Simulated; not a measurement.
Input

```yaml
crystal:
  lattice:
    - [3.25216534, 0.0, 0.0]
    - [0.0, 3.25216534, 0.0]
    - [0.0, 0.0, 3.25216534]
  atoms:
    - { symbol: Pb, position: [0.0, 0.0, 0.0] }
hamiltonian:
  xc: rpbe
  pseudopotentials:
    kind: paw
    paw:
      Pb: "pseudopotentials/Pb.paw"
basis:
  ecutwfc: 420
  fft_grid_basis: typed
kpoints:
  mp_grid: { grid: [11, 11, 11], shift: [0, 0, 0] }
magnetization:
  spin_polarized: false
scf:
  occupations: { method: fermi_dirac, width: 0.1 }
  lower_state_search: "off"
output:
  stress: true
```

and its output:

```
Engine: dft, aarch64-unknown-linux-gnu
Pseudopotentials: kind: paw
Pseudopotential: Pb, paw, valence charge 14, recommended cutoff 420 eV (normal) 
Functional definition: RPBE
  parameter kappa = 0.804
  parameter beta = 0.06672455060314922
  exchange = rpbe_x(kappa = kappa, mu = beta*pi^2/3)
  correlation = pbe_c(beta = beta)
Crystal: 1 atoms, lattice volume = 34.397 Å³
Basis set: ecut = 420 eV, 691 PW (Γ)
Bands: 11, of which v1, the nominal top of the filled ones, is band 7 counted from 1 (6 counted from 0)
Symmetry: 48 space group operations
Space group: Pm-3m (ITA 221), of the structure as read, at distance tolerance 3.3e-5 Å
k-points: 56 of 1331
Non-local potential: Pb, projectors of the file, l = 0: 2, l = 1: 2, l = 2: 2, l = 3: 2
PAW form: soft (Blöchl's): semilocal exchange-correlation on the pseudo side does not see the compensation charge
PAW frozen core: Pb, regenerated for the run's functional, and the local potential with it (the file was generated under x = pbe(κ = 0.804, μ = 0.2195149727645171), c = pbe(β = 0.06672455060314922))
PAW one-centre angular grid: Pb, 590 points (default); XC on 64 Gauss nodes
Initial density: superposition of atomic densities (neutral atoms: chi_scale 0, normalization atom), corrected by the library's trained network
Initial wavefunctions: pseudopotential atomic-orbital guess
Functional: x = rpbe, c = pbe(β = 0.06672455060314922)
SCF iter   1: F=—  HF=-11921.477414 eV  |F-HF|=—  |Δ(HF+E_count)|=         —  Δρ=2.17e-3  dr2=1.15e-3  ethr=1.77e-3  ⟨swp⟩=5.4  Hψ=3988  notcnv=0
SCF iter   2: F=—  HF=-11921.476519 eV  |F-HF|=—  |Δ(HF+E_count)|=   8.95e-4  Δρ=7.92e-4  dr2=1.68e-4  ethr=8.22e-6  ⟨swp⟩=2.0  Hψ=1392  notcnv=0
SCF iter   3: F=—  HF=-11921.476497 eV  |F-HF|=—  |Δ(HF+E_count)|=   2.16e-5  Δρ=9.31e-5  dr2=2.19e-6  ethr=1.20e-6  ⟨swp⟩=2.0  Hψ=993  notcnv=0
SCF iter   4: F=—  HF=-11921.476502 eV  |F-HF|=—  |Δ(HF+E_count)|=   4.63e-6  Δρ=4.34e-5  dr2=3.99e-7  ethr=1.57e-8  ⟨swp⟩=2.0  Hψ=1011  notcnv=0
iter 5 did not close the SCF: its close was put off for the readings that it lacked (scf_convergence_deferred on its scf_iter line)
SCF iter   5: F=-11921.476502 eV  HF=-11921.476502 eV  |F-HF|=1.06e-8  |Δ(HF+E_count)|=   2.39e-7  Δρ=5.48e-6  dr2=8.14e-9  ethr=2.85e-9  ⟨swp⟩=2.8  Hψ=1011  notcnv=0
SCF iter   6: F=-11921.476502 eV  HF=-11921.476502 eV  |F-HF|=2.09e-10  |Δ(HF+E_count)|=   1.55e-8  Δρ=1.64e-6  dr2=8.12e-10  ethr=5.81e-11  ⟨swp⟩=1.7  Hψ=1889  notcnv=0
SCF 1 converged in 6 iterations: F = -11921.476502 eV  dr2 = 8.12e-10
SCF converged after 6 iterations
Free energy (F): -11921.476502 eV
Harris-Foulkes:  -11921.476502 eV  (|F-HF|=2.09e-10)
Internal energy: -11921.452232 eV  (E = F + TS)
E sigma→0 (E₀):  -11921.464367 eV
Entropy (-TS):   -0.024270 eV (-24.270 meV/atom)
Fermi energy:    9.042683 eV
--- Per-component energies (eV) ---
  E_band       = -60.806251
  E_kinetic    = 288.819967
  E_local      = -1141.567208  (includes V_loc(G=0)·N_el)
  E_nonlocal   = 349.489477
  E_hartree    = 455.150395
  E_xc         = -220.369496
  E_vxc        = -131.296936  (∫ρ·V_xc dr)
  E_paw        = -10421.905865  (= ΣΔE_a)
  E_vpaw       = -336.551245  (= ΣTr[D̂ρ^β])
  E_aug_tail   = 0.000045  (compensation charges beyond the density's cutoff)
  E_ewald      = -1231.147623
  E_core_change = 0.078076  (= ΣΔE_core)
  E_smearing   = -0.024270  (= −TS)
  E_closure    = -0.000000  (closes the sum)
  Σ components = -11921.476502   (vs F -11921.476502, Δ=0.00e0)
--- Stress (GPa, compression-positive) ---
        1.508308       0.000000       0.000000
       -0.000000       1.508308       0.000000
        0.000000      -0.000000       1.508308
  P = ⅓ Tr σ = 1.5083 GPa (15.083 kbar)
```

Run time: the RPBE equation of state behind this took 0.79 s on 2 threads of Arm Neoverse V1. The host was shared with other jobs. The program was a development build.
